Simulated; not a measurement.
Which starts lead to the lowest InMoSe₃ cell?

Theory: DFT PBE, scalar-relativistic, plane waves, PAW. Each cell gets a short relaxation within its symmetry: 420 eV, a coarse mesh through Γ, smearing of 0.15 eV, at most 16 steps to 0.08 eV/Å and 0.8 GPa. Magnetic atoms start with parallel moments. Energies are free energies per atom, good to about 0.1 eV/atom between metallic cells, end volumes are rough, and groups of ends are read at 0.1 Å.

The candidates are structure types from databases with the species swapped, cells proposed by chemical analogy and random cells on Wyckoff sites, with guessed sizes. Not shown: 1 further candidate, unfinished, in doubt or set aside.

```csv
#,made from,sites,V start (Å³/atom)
1,proposed by analogy (Pm-3m),In 1b; Mo 1a; Se 3d,24.4
2,random sites (P-6m2),In 1f; Mo 1e; Se 3j,26.3
3,random sites (R3m),In 3a; Mo 3a; Se 9b,31.1
4,proposed by analogy (P6_3/mmc),In 2d; Mo 2a; Se 6h,24.4
5,FeBiO3 cell (R-3m),In 3a; Mo 3b; Se 9e,22.8
6,CsCoCl3 cell (P6_3/mmc),In 2d; Mo 2a; Se 6h,23.3
7,TiPbO3 cell (Pmmm),"In 1h; Mo 1a; Se 1g, 1f, 1d",23.1
8,FeBiO3 cell (P4mm),"In 1a; Mo 1b; Se 1a, 2c",25.3
9,random sites (P4mm),"In 1a; Mo 1a; Se 1b, 1b, 1b",28.1
10,random sites (Immm),"In 2a; Mo 2c; Se 4i, 2b",25.2
11,random sites (I-4m2),"In 2a; Mo 2b; Se 4f, 2c",31.4
12,KHgF3 cell (Cmmm),"In 2b; Mo 2d; Se 2c, 4e",22.4
13,CsTlI3 cell (Fm-3m),"In 4b, 4a; Mo 8c; Se 24e",29.2
14,random sites (P-62m),In 1a; Mo 1b; Se 3g,25.9
15,random sites (Cmmm),"In 2a; Mo 2d; Se 4l, 2c",26.0
16,random sites (P6/mmm),In 1b; Mo 1a; Se 3f,27.7
17,random sites (Pm-3m),In 1b; Mo 1a; Se 3d,28.4
18,random sites (P6/mmm),In 1b; Mo 1a; Se 3g,30.1
19,NdBPt3 cell (P4mm),"In 1a; Mo 1b; Se 1b, 2c",24.4
20,proposed by analogy (P-6m2),"In 2g; Mo 2h; Se 2h, 2g, 2g",24.0
```

**Question.** Which candidates end lowest after the short relaxation, and how do the others rank?

**Answer.** The lowest end has space group P-6m2 (No. 187) and 26.1 Å³/atom; only candidate 20 reaches it. The lowest start before relaxing, candidate 20, is that one.

```csv
#,E start (eV/atom),E end (eV/atom),end group,V end (Å³/atom),finished,same end as
20,0.02,0.00,P-6m2,26.1,yes,-
6,0.64,0.22,P6_3/mmc,26.9,yes,-
4,0.26,0.22,P6_3/mmc,26.9,yes,6
19,0.49,0.28,P4mm,28.7,yes,-
14,2.31,0.40,P-62m,45.5,yes,-
5,0.52,0.44,Pm-3m,25.6,yes,-
17,0.50,0.44,Pm-3m,25.7,yes,5
1,0.45,0.44,Pm-3m,25.8,yes,5
3,2.29,0.49,R3m,28.4,yes,-
9,1.50,0.53,P4mm,22.3,yes,-
8,1.07,0.57,P4mm,28.9,yes,-
10,8.57,0.75,Immm,30.1,yes,-
11,1.52,0.78,I-4m2,23.6,yes,-
15,1.47,0.82,P4/mmm,26.8,yes,-
16,3.37,0.89,P6/mmm,30.3,yes,-
2,2.90,0.89,P6/mmm,30.0,yes,16
13,1.40,1.37,Pm-3m,28.5,yes,-
12,1.66,1.37,Cmmm,28.5,yes,-
7,1.63,1.37,Pm-3m,28.8,yes,13
18,2.67,1.61,P6/mmm,33.2,yes,-
```

Energies count from the lowest end; groups are read at 0.1 Å. Ends are matched loosely, so a merged end can be a slightly distorted copy, and ends listed apart can be strained forms of one structure.

No dispersion correction is applied, so the spacing and binding between layers, chains or molecules are poorly described (P-6m2, P4mm, P-62m), and this can change margins and order among such cells. Other magnetic orders may lie lower. The runs shown took about 36 CPU minutes on AMD EPYC 7R43 64-Core Processor (Zen 3), a shared host. Some structure types and database cells were kept out of the candidates from the start, so a known form may be missing.
